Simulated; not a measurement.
# CuO (P6_3/mmc): a series of runs

One crystal, CuO, is run at these levels: PBEsol; tasks: relaxation of cell and atoms.

Program: an electronic-structure code. These are calculated values, not measurements. Logs are shortened: lines on timing, memory, paths and dates and some standing lists are left out, and cuts for length are marked.

**1. The structure**

It takes space group P6_3/mmc (No. 194, hexagonal). The conventional cell has a = 3.180 Å, b = 3.180 Å, c = 4.431 Å, α = 90.00°, β = 90.00°, γ = 120.00°. Cu (site symmetry -3m) has 6 O at 2.14 Å and 2 Cu at 2.22 Å as nearest neighbours. O (site symmetry -6m2) has 6 Cu at 2.14 Å as nearest neighbours.

Measurements of this composition are mostly on another form, of space group No. 15.

**2. Relaxation of cell and atoms, PBEsol, target pressure 10 GPa, at which the enthalpy is minimised**

The input, input.yaml:

```yaml
crystal:
  lattice:
    - [3.1795331, 0.0, 0.0]
    - [-1.58976655, 2.75355644, 0.0]
    - [0.0, 0.0, 4.43149073]
  atoms:
    - { symbol: Cu, position: [0.0, 0.0, 0.0] }
    - { symbol: Cu, position: [0.0, 0.0, 0.5] }
    - { symbol: O, position: [0.3333333333, 0.6666666667, 0.25] }
    - { symbol: O, position: [0.6666666667, 0.3333333333, 0.75] }
hamiltonian:
  xc: pbesol
  pseudopotentials: { kind: paw }
kpoints:
  mp_grid: { grid: [10, 10, 6] }
scf:
  occupations: { method: fermi_dirac, width: 0.05 }
output:
  forces: true
  stress: true
  eigenvalues: true
  write_density: true
  write_potential: true
  elf: true
  volumetric_format: npy
relax:
  f_tol: 0.01
  max_steps: 40
  cell: { stress_tol: 0.05, p_target: 10.0 }
```

Potentials or basis: built-in PAW.

The run is started by

```bash
$ dft run input.yaml --threads 2 --pin off --max-ram 5632MiB --backend cpu --events-out ev --progress --plain --runs-dir out
```

Standard output:

```text
Warning: RAYON_NUM_THREADS=2 ignored (pool sized by the plan → 2); use --threads N
Engine: dft, aarch64-unknown-linux-gnu
Pseudopotentials: kind: paw
Pseudopotential: Cu, paw, valence charge 19, recommended cutoff 420 eV (normal), Cu.paw
Pseudopotential: O, paw, valence charge 6, recommended cutoff 420 eV (normal), O.paw
Functional definition: PBEsol
  exchange = pbesol_x
  correlation = pbesol_c
Crystal: 4 atoms, lattice volume = 38.798 Å³
Basis set: ecut = 420 eV, 759 PW (Γ), exchange–correlation on 48×48×60 points (8 copies of the dense FFT grid, shifted against one another)
Bands: 30, of which v1, the nominal top of the filled ones, is band 25 counted from 1 (24 counted from 0)
Symmetry: 24 space group operations
Space group: P63/mmc (ITA 194), of the structure as read, at distance tolerance 3.4e-5 Å
k-points: 56 of 600
Non-local potential: Cu, projectors of the file, l = 0: 3, l = 1: 2, l = 2: 3, l = 3: 1
Non-local potential: O, projectors of the file, l = 0: 2, l = 1: 2, l = 2: 1
PAW form: soft (Blöchl's): semilocal exchange-correlation on the pseudo side does not see the compensation charge
PAW frozen core: Cu, regenerated for the run's functional, and the local potential with it (the file was generated under x = pbe(κ = 0.804, μ = 0.2195149727645171), c = pbe(β = 0.06672455060314922))
PAW frozen core: O, regenerated for the run's functional, and the local potential with it (the file was generated under x = pbe(κ = 0.804, μ = 0.2195149727645171), c = pbe(β = 0.06672455060314922))
PAW one-centre angular grid: Cu, 590 points (default); XC on 64 Gauss nodes
PAW one-centre angular grid: O, 110 points (default); XC on 64 Gauss nodes
Initial density: superposition of atomic densities (neutral atoms: chi_scale 0, normalization atom), corrected by the library's trained network
Initial wavefunctions: pseudopotential atomic-orbital guess
Functional: x = pbesol(κ = 0.804, μ = 0.12345679012345678), c = pbesol(β = 0.046)
SCF iter   1: F=—  HF=-14295.054980 eV  |F-HF|=—  |Δ(HF+E_count)|=         —  Δρ=2.17e-2  dr2=1.60e-1  ethr=1.77e-3  ⟨swp⟩=5.4  Hψ=5779  notcnv=0
preconditioner: auto → LDOS  [metal: Δε(μ)=0.031 eV  Ē_g=11.332 eV  σ=0.050 eV  W_gap=0.15  n_scr=22 (ndim 8)  ℏωp=34.8 eV  f_vac=0.034  D(μ)=2.99/eV (n_scr^D=34)  β→1.0]
SCF iter   2: F=—  HF=-14295.070129 eV  |F-HF|=—  |Δ(HF+E_count)|=   1.51e-2  Δρ=2.88e-2  dr2=1.65e-1  ethr=3.19e-4  ⟨swp⟩=2.0  Hψ=3432  notcnv=0
SCF iter   3: F=—  HF=-14295.020062 eV  |F-HF|=—  |Δ(HF+E_count)|=   5.01e-2  Δρ=1.02e-2  dr2=2.79e-2  ethr=3.19e-4  ⟨swp⟩=2.1  Hψ=2724  notcnv=0
SCF iter   4: F=—  HF=-14295.016280 eV  |F-HF|=—  |Δ(HF+E_count)|=   3.78e-3  Δρ=5.10e-3  dr2=7.31e-3  ethr=5.58e-5  ⟨swp⟩=1.1  Hψ=1686  notcnv=0
SCF iter   5: F=—  HF=-14295.014954 eV  |F-HF|=—  |Δ(HF+E_count)|=   1.33e-3  Δρ=3.53e-4  dr2=2.60e-5  ethr=1.46e-5  ⟨swp⟩=2.0  Hψ=2204  notcnv=0
SCF iter   6: F=—  HF=-14295.014992 eV  |F-HF|=—  |Δ(HF+E_count)|=   3.80e-5  Δρ=3.40e-5  dr2=1.65e-7  ethr=5.20e-8  ⟨swp⟩=2.3  Hψ=2882  notcnv=0
SCF iter   7: F=-14295.014992 eV  HF=-14295.014992 eV  |F-HF|=1.15e-9  |Δ(HF+E_count)|=   1.77e-7  Δρ=4.46e-6  dr2=2.51e-9  ethr=2.00e-10  ⟨swp⟩=8.3  Hψ=11149  notcnv=0
SCF 1 converged in 7 iterations: F = -14295.014992 eV  dr2 = 2.51e-9
relax step   1: F+E_penalty+E_count = -14295.01499231 eV  Δ(F+E_penalty+E_count) = +0.000e0 eV  max|allowed force component| = 7.170e-17 eV/Å  Δτ_max = 0.0000 Å  P = -2.726 GPa  Ω = 38.798 Å³  (7 SCF iters, dr2 threshold 1.00e-7 eV, accepted)
Crystal: 4 atoms, lattice volume = 36.630 Å³
Basis set: ecut = 420 eV, 711 PW (Γ), exchange–correlation on 48×48×60 points (8 copies of the dense FFT grid, shifted against one another)
Initial density: handed on by an earlier stage of this run
Initial wavefunctions: those handed on with the density
iter 1 solved again at ethr=1.33e-4 eV; its pass at ethr=3.10e-3 eV (dr2=6.66e-2 eV) is discarded
SCF iter   1: F=—  HF=-14295.506781 eV  |F-HF|=—  |Δ(HF+E_count)|=         —  Δρ=1.50e-2  dr2=6.68e-2  ethr=1.33e-4  ⟨swp⟩=1.4  Hψ=9438  notcnv=0
preconditioner: auto → LDOS  [metal: Δε(μ)=0.028 eV  Ē_g=11.882 eV  σ=0.050 eV  W_gap=0.14  n_scr=22 (ndim 8)  ℏωp=35.8 eV  f_vac=0.016  D(μ)=3.27/eV (n_scr^D=34)  β→1.0]
SCF iter   2: F=—  HF=-14295.502723 eV  |F-HF|=—  |Δ(HF+E_count)|=   4.06e-3  Δρ=1.26e-2  dr2=3.41e-2  ethr=1.33e-4  ⟨swp⟩=2.1  Hψ=2830  notcnv=0
SCF iter   3: F=—  HF=-14295.495948 eV  |F-HF|=—  |Δ(HF+E_count)|=   6.78e-3  Δρ=4.59e-3  dr2=6.82e-3  ethr=6.82e-5  ⟨swp⟩=2.5  Hψ=3121  notcnv=0
SCF iter   4: F=—  HF=-14295.494745 eV  |F-HF|=—  |Δ(HF+E_count)|=   1.20e-3  Δρ=4.12e-3  dr2=5.23e-3  ethr=1.36e-5  ⟨swp⟩=2.0  Hψ=2462  notcnv=0
SCF iter   5: F=—  HF=-14295.493835 eV  |F-HF|=—  |Δ(HF+E_count)|=   9.10e-4  Δρ=1.08e-3  dr2=3.35e-4  ethr=1.05e-5  ⟨swp⟩=1.0  Hψ=1691  notcnv=0
SCF iter   6: F=—  HF=-14295.493753 eV  |F-HF|=—  |Δ(HF+E_count)|=   8.25e-5  Δρ=1.05e-4  dr2=3.12e-6  ethr=6.69e-7  ⟨swp⟩=1.9  Hψ=2189  notcnv=0
SCF iter   7: F=-14295.493753 eV  HF=-14295.493753 eV  |F-HF|=1.13e-8  |Δ(HF+E_count)|=  8.19e-11  Δρ=9.45e-6  dr2=1.97e-8  ethr=8.00e-10  ⟨swp⟩=7.0  Hψ=12607  notcnv=0
SCF 2 converged in 7 iterations: F = -14295.493753 eV  dr2 = 1.97e-8
relax step   2: F+E_penalty+E_count = -14295.49375278 eV  Δ(F+E_penalty+E_count) = -4.788e-1 eV  max|allowed force component| = 8.558e-17 eV/Å  Δτ_max = 0.0000 Å  P = +5.339 GPa  Ω = 36.630 Å³  energy of the carried Pulay correction = +1.076e-2 eV  (7 SCF iters, dr2 threshold 4.00e-7 eV, accepted)
[... 109 lines left out ...]
SCF iter   3: F=—  HF=-14295.690330 eV  |F-HF|=—  |Δ(HF+E_count)|=   7.99e-8  Δρ=1.12e-5  dr2=4.04e-8  ethr=6.13e-10  ⟨swp⟩=2.6  Hψ=2940  notcnv=0
iter 4 did not close the SCF: its close was put off for the readings that it lacked (scf_convergence_deferred on its scf_iter line)
SCF iter   4: F=-14295.690330 eV  HF=-14295.690330 eV  |F-HF|=1.52e-9  |Δ(HF+E_count)|=   1.22e-8  Δρ=5.14e-6  dr2=6.33e-9  ethr=8.09e-11  ⟨swp⟩=2.1  Hψ=2512  notcnv=0
iter 5 did not close the SCF: its close was put off for the readings that it lacked (scf_convergence_deferred on its scf_iter line)
SCF iter   5: F=-14295.690330 eV  HF=-14295.690330 eV  |F-HF|=2.18e-11  |Δ(HF+E_count)|=  5.18e-10  Δρ=8.69e-7  dr2=2.31e-10  ethr=1.27e-11  ⟨swp⟩=2.3  Hψ=2689  notcnv=0
SCF iter   6: F=-14295.690330 eV  HF=-14295.690330 eV  |F-HF|=3.64e-12  |Δ(HF+E_count)|=  4.55e-11  Δρ=1.96e-7  dr2=9.35e-12  ethr=1.00e-12  ⟨swp⟩=4.2  Hψ=7908  notcnv=0
SCF 11 converged in 6 iterations: F = -14295.690330 eV  dr2 = 9.35e-12
relax step  11: F+E_penalty+E_count = -14295.69032987 eV  Δ(F+E_penalty+E_count) = +7.328e-5 eV  max|allowed force component| = 1.527e-16 eV/Å  Δτ_max = 0.0000 Å  P = +10.001 GPa  Ω = 35.258 Å³  energy of the carried Pulay correction = +5.317e-6 eV  (6 SCF iters, accepted)
iter 1 solved again at ethr=6.94e-9 eV; its pass at ethr=3.10e-3 eV (dr2=3.47e-6 eV) is discarded
SCF iter   1: F=—  HF=-14295.690389 eV  |F-HF|=—  |Δ(HF+E_count)|=         —  Δρ=4.68e-6  dr2=9.15e-10  ethr=6.94e-9  ⟨swp⟩=3.4  Hψ=10738  notcnv=0
SCF iter   2: F=—  HF=-14295.690375 eV  |F-HF|=—  |Δ(HF+E_count)|=   1.41e-5  Δρ=2.61e-6  dr2=3.11e-10  ethr=1.83e-12  ⟨swp⟩=2.9  Hψ=3665  notcnv=0
SCF iter   3: F=—  HF=-14295.690375 eV  |F-HF|=—  |Δ(HF+E_count)|=  7.60e-10  Δρ=5.49e-7  dr2=3.05e-11  ethr=1.00e-12  ⟨swp⟩=2.0  Hψ=2611  notcnv=0
iter 4 did not close the SCF: its close was put off for the readings that it lacked (scf_convergence_deferred on its scf_iter line)
SCF iter   4: F=-14295.690375 eV  HF=-14295.690375 eV  |F-HF|=5.46e-12  |Δ(HF+E_count)|=  7.28e-12  Δρ=1.82e-7  dr2=4.69e-12  ethr=1.00e-12  ⟨swp⟩=1.0  Hψ=1680  notcnv=0
iter 5 did not close the SCF: its close was put off for the readings that it lacked (scf_convergence_deferred on its scf_iter line)
SCF iter   5: F=-14295.690375 eV  HF=-14295.690375 eV  |F-HF|=3.64e-12  |Δ(HF+E_count)|=    0.00e0  Δρ=6.57e-8  dr2=5.62e-13  ethr=1.00e-12  ⟨swp⟩=1.0  Hψ=1680  notcnv=0
iter 6 did not close the SCF: its close was put off for the readings that it lacked (scf_convergence_deferred on its scf_iter line)
SCF iter   6: F=-14295.690375 eV  HF=-14295.690375 eV  |F-HF|=1.82e-12  |Δ(HF+E_count)|=    0.00e0  Δρ=1.75e-8  dr2=4.81e-14  ethr=1.00e-12  ⟨swp⟩=1.0  Hψ=1680  notcnv=0
iter 7 did not close the SCF: its close was put off for the readings that it lacked (scf_convergence_deferred on its scf_iter line)
SCF iter   7: F=-14295.690375 eV  HF=-14295.690375 eV  |F-HF|=0.00e0  |Δ(HF+E_count)|=    0.00e0  Δρ=6.94e-9  dr2=9.27e-15  ethr=1.00e-12  ⟨swp⟩=1.0  Hψ=1680  notcnv=0
SCF iter   8: F=-14295.690375 eV  HF=-14295.690375 eV  |F-HF|=3.64e-12  |Δ(HF+E_count)|=  3.64e-12  Δρ=1.79e-9  dr2=5.57e-16  ethr=1.00e-12  ⟨swp⟩=2.1  Hψ=4909  notcnv=0
SCF 12 converged in 8 iterations: F = -14295.690375 eV  dr2 = 5.57e-16
relax step  12: F+E_penalty+E_count = -14295.69037495 eV  Δ(F+E_penalty+E_count) = -4.508e-5 eV  max|allowed force component| = 1.527e-16 eV/Å  Δτ_max = 0.0000 Å  P = +10.000 GPa  Ω = 35.258 Å³  stress off target by 5.81e-3 GPa  SCF on the basis re-selected at this cell (its energy is not comparable with the rows above)  (8 SCF iters)
basis re-selected at this cell: Δ(F+E_penalty+E_count) = -4.508e-5 eV, ΔP = -0.000 GPa vs the last step (what re-selecting the basis moved, of the pressure what is left beyond the Pulay correction that the steps carried, after the strain that the cell walked since its last selection, with what the two solves' SCF thresholds leave and, on support functions, any second-order correction that the steps lacked; it is no measure of the basis error at this ecutwfc). This SCF's stress stands 5.81e-3 GPa from its target on what of the cell is left free (relax.cell.stress_tol is 5.00e-2 GPa) and its largest allowed force component is 1.53e-16 eV/Å (relax.f_tol is 1.00e-2 eV/Å): within both
SCF converged after 8 iterations
Free energy (F): -14295.690375 eV
Harris-Foulkes:  -14295.690375 eV  (|F-HF|=3.64e-12)
Internal energy: -14295.660807 eV  (E = F + TS)
E sigma→0 (E₀):  -14295.675591 eV
Entropy (-TS):   -0.029568 eV (-7.392 meV/atom)
Fermi energy:    14.651517 eV
--- Per-component energies (eV) ---
  E_band       = -731.645200
  E_kinetic    = 944.973818
  E_local      = -9016.789793  (includes V_loc(G=0)·N_el)
  E_nonlocal   = 890.386830
  E_hartree    = 3920.213293
  E_xc         = -321.960308
  E_vxc        = -415.527434  (∫ρ·V_xc dr)
  E_paw        = -3560.284400  (= ΣΔE_a)
  E_vpaw       = -975.120294  (= ΣTr[D̂ρ^β])
  E_aug_tail   = 0.005089  (compensation charges beyond the density's cutoff)
  E_ewald      = -7152.688316
  E_core_change = 0.482980  (= ΣΔE_core)
  E_smearing   = -0.029568  (= −TS)
  E_closure    = 0.000000  (closes the sum)
  Σ components = -14295.690375   (vs F -14295.690375, Δ=0.00e0)
--- Forces (eV/Å), atoms counted from 1 ---
  atom   1  Cu    -0.00000000    -0.00000000     0.00000000
  atom   2  Cu     0.00000000    -0.00000000     0.00000000
  atom   3  O     -0.00000000     0.00000000     0.00000000
  atom   4  O     -0.00000000    -0.00000000    -0.00000000
  max |Σ_I F_I| component: 4.63e-17 eV/Å
--- Stress (GPa, compression-positive) ---
        9.997560       0.000000       0.000000
        0.000000       9.997560       0.000000
        0.000000       0.000000      10.005807
  P = ⅓ Tr σ = 10.0003 GPa (100.003 kbar)
--- Band table (eV; the first three rows and the last of 56) ---
  k-point 0: bands = ["-97.5259", "-97.5190", "-55.1283", "-55.0487", "-55.0471", "-55.0471", "-55.0401", "-55.0401", "-5.6673", "-4.2962", "6.1102", "9.2716", "9.2716", "10.7684", "11.5366", "11.8509", "11.8509", "11.9024", "11.9024", "12.0566", "12.0566", "12.6513", "12.6513", "13.4683", "15.2026", "15.2026", "16.1674", "20.6990", "24.0483", "29.9379"]
  k-point 1: bands = ["-97.5253", "-97.5194", "-55.1230", "-55.0540", "-55.0466", "-55.0466", "-55.0406", "-55.0406", "-5.5896", "-4.4071", "6.3715", "9.3617", "9.3617", "10.3759", "11.2798", "11.2798", "11.5455", "11.8885", "11.8885", "12.3422", "12.3422", "12.9686", "12.9686", "13.2903", "15.0947", "15.0947", "16.6758", "20.5418", "24.2610", "30.0869"]
  k-point 2: bands = ["-97.5241", "-97.5207", "-55.1084", "-55.0686", "-55.0453", "-55.0453", "-55.0418", "-55.0418", "-5.3695", "-4.6920", "7.0969", "9.3386", "9.6257", "9.6257", "10.6147", "10.6147", "11.8180", "11.9922", "11.9922", "12.2779", "12.2779", "12.8408", "13.6441", "13.6441", "14.7775", "14.7775", "17.7877", "19.9716", "25.0011", "28.1032"]
  k-point 55: bands = ["-97.5204", "-97.5204", "-55.0853", "-55.0853", "-55.0612", "-55.0612", "-55.0570", "-55.0570", "-3.9133", "-3.9133", "7.6516", "7.6516", "8.5363", "8.5363", "9.0406", "9.0406", "12.0497", "12.0497", "12.5957", "12.5957", "12.7221", "12.7221", "13.0822", "13.0822", "15.1247", "15.1247", "22.5615", "22.5615", "23.9085", "23.9085"]
--- Relaxed structure (9 steps of the walk, 9 accepted, 3 SCFs on fresh bases) ---
  F+E_penalty+E_count = -14295.69037495 eV   max|allowed force component| = 1.527e-16 eV/Å   (the final SCF, on the basis selected at the relaxed cell)
  cell:  # Å, volume = 35.2584 Å³
    - [2.8580344214800135, 1.7967864050827195e-32, 3.014742290407247e-35]
    - [-1.4290172107400068, 2.475130413892053, -4.1182145545595827e-35]
    - [4.201812682953806e-35, -4.201812682953806e-35, 4.984224231615326]
  atoms:
    - { symbol: Cu, position: [6.470152294500634e-34, -9.20738787304064e-34, -2.8294330672719394e-38] }
    - { symbol: Cu, position: [6.471772881207068e-34, -9.418675112065906e-34, 0.49999999999999994] }
    - { symbol: O, position: [0.3333333333333333, 0.6666666666666666, 0.24999999999999997] }
    - { symbol: O, position: [0.6666666666666666, 0.3333333333333333, 0.75] }
```

It took 24 s on 2 threads of Arm Neoverse V1, shared host; peak memory 0.37 GiB.

Results:

| Property | Result |
| --- | --- |
| Free energy | -14295.6904 eV |
| Relaxed volume | 8.81 Å³/atom |
| Relaxed cell | a = 2.858 Å, b = 2.858 Å, c = 4.984 Å, α = 90.00°, β = 90.00°, γ = 120.00° |
| Space group after relaxing (to 0.05 Å) | P6_3/mmc (No. 194) |
| Energy change on relaxing (the enthalpy is what falls) | -168.8 meV/atom |
| Ionic steps | 12 |
| Pressure after relaxing | 10.0 GPa |
| Band gap on the k mesh | none (metal or under the smearing width) |

Step by step:
| step | energy change (eV) | largest force (eV/Å) | volume (Å³) |
| --- | --- | --- | --- |
| 1 | 0.0000 | 0.0000 | 38.80 |
| 2 | -0.4788 | 0.0000 | 36.63 |
| 3 | -0.6244 | 0.0000 | 35.05 |
| 4 | -0.6702 | 0.0000 | 35.54 |
| 5 | -0.6532 | 0.0000 | 35.20 |
| 6 | -0.6552 | 0.0000 | 35.24 |
| 7 | -0.6705 | 0.0000 | 35.24 |
| 8 | -0.6738 | 0.0000 | 35.24 |
| 9 | -0.6749 | 0.0000 | 35.26 |
| 10 | -0.6754 | 0.0000 | 35.26 |
| 11 | -0.6753 | 0.0000 | 35.26 |
| 12 | -0.6754 | 0.0000 | 35.26 |

Final structure:
```yaml
crystal:
  lattice:
    - [2.85803, 0.00000, 0.00000]
    - [-1.42902, 2.47513, 0.00000]
    - [0.00000, 0.00000, 4.98422]
  atoms:
    - { symbol: Cu, position: [0.00000, 0.00000, 0.00000] }
    - { symbol: Cu, position: [0.00000, 0.00000, 0.50000] }
    - { symbol: O, position: [0.33333, 0.66667, 0.25000] }
    - { symbol: O, position: [0.66667, 0.33333, 0.75000] }
```

Levels at points of the mesh, in eV from the Fermi level:
| k point | band 23 | band 24 | band 25 | band 26 | band 27 | band 28 |
| --- | --- | --- | --- | --- | --- | --- |
| (0.00, 0.00, 0.00) | -2.00 | -1.18 | 0.55 | 0.55 | 1.52 | 6.05 |
| (0.00, 0.00, -0.50) | -0.37 | -0.37 | -0.37 | -0.37 | 4.34 | 4.34 |
| (0.00, -0.50, 0.00) | -1.55 | -1.41 | 0.40 | 0.59 | 6.35 | 8.06 |
| (0.00, -0.50, -0.50) | -0.61 | -0.61 | -0.44 | -0.44 | 6.00 | 6.00 |

Caveat: the plane-wave basis is chosen anew once the cell has moved, so the energies of steps on either side of that aren't comparable; the pressure holds a Pulay correction of +0.9 GPa for the finite cutoff; the run has no spin polarisation; semilocal functionals often make such compounds metallic where correlation or magnetic order opens a gap, which also shifts bond lengths; the PAW data sets come from PBE, with cores solved anew for the run's functional, which leaves a small shift of forces and pressure. With open d or f shells a metallic result of PBEsol can be an artefact of self-interaction; +U or a hybrid may open a gap.

**3. Relaxation of cell and atoms, PBEsol, target pressure 20 GPa, at which the enthalpy is minimised**

input.yaml, as its differences from that of step 2:

```diff
@@ -21,6 +21,2 @@
   eigenvalues: true
-  write_density: true
-  write_potential: true
-  elf: true
-  volumetric_format: npy
 relax:
@@ -28,2 +24,2 @@
   max_steps: 40
-  cell: { stress_tol: 0.05, p_target: 10.0 }
+  cell: { stress_tol: 0.05, p_target: 20.0 }
```

Potentials or basis: built-in PAW.

The run is started by

```bash
$ dft run input.yaml --threads 2 --pin off --max-ram 5632MiB --backend cpu --events-out ev --progress --plain --runs-dir out
```

Run time: 23 s. Hardware: 2 threads of Arm Neoverse V1, shared host; peak memory 0.36 GiB.

The run converged. Its results:

```
Free energy                                            : -14295.5678 eV
Relaxed volume                                         : 8.48 Å³/atom
Relaxed cell                                           : a = 2.813 Å, b = 2.813 Å, c = 4.952 Å, α = 90.00°, β = 90.00°, γ = 120.00°
Space group after relaxing (to 0.05 Å)                 : P6_3/mmc (No. 194)
Energy change on relaxing (the enthalpy is what falls) : -138.2 meV/atom
Ionic steps                                            : 12
Pressure after relaxing                                : 20.0 GPa
Band gap on the k mesh                                 : none (metal or under the smearing width)
```

The path:
```csv
step,energy change (eV),largest force (eV/Å),volume (Å³)
1,0.0000,0.0000,38.80
2,-0.4131,0.0000,36.03
3,-0.4830,0.0000,33.79
4,-0.5787,0.0000,34.27
5,-0.5368,0.0000,33.90
6,-0.5426,0.0000,33.94
7,-0.5516,0.0000,33.94
8,-0.5514,0.0000,33.92
9,-0.5529,0.0000,33.94
10,-0.5530,0.0000,33.94
11,-0.5529,0.0000,33.93
12,-0.5528,0.0000,33.93
```

Final structure:
```xyz
4
Lattice="2.8129 0.0000 0.0000 -1.4064 2.4360 0.0000 0.0000 0.0000 4.9523" Properties=species:S:1:pos:R:3 pbc="T T T"
Cu    0.0000    0.0000    0.0000
Cu    0.0000    0.0000    2.4761
O     0.0000    1.6240    1.2381
O     1.4064    0.8120    3.7142
```

Levels at points of the mesh, in eV from the Fermi level:
```
             k point  band 22  band 23  band 24  band 25  band 26  band 27  band 28  band 29
  (0.00, 0.00, 0.00)    -2.10    -2.10    -1.28     0.57     0.57     1.71     6.22     9.60
 (0.00, 0.00, -0.50)    -2.47    -0.41    -0.41    -0.41    -0.41     4.54     4.54    11.76
 (0.00, -0.50, 0.00)    -1.99    -1.62    -1.41     0.43     0.61     6.42     8.23     8.77
(0.00, -0.50, -0.50)    -1.84    -0.64    -0.64    -0.43    -0.43     6.09     6.09    10.65
```

Caveat: the plane-wave basis is chosen anew once the cell has moved, so the energies of steps on either side of that aren't comparable; the pressure holds a Pulay correction of +1.0 GPa for the finite cutoff; the run has no spin polarisation; semilocal functionals often make such compounds metallic where correlation or magnetic order opens a gap, which also shifts bond lengths; the PAW data sets come from PBE, with cores solved anew for the run's functional, which leaves a small shift of forces and pressure.
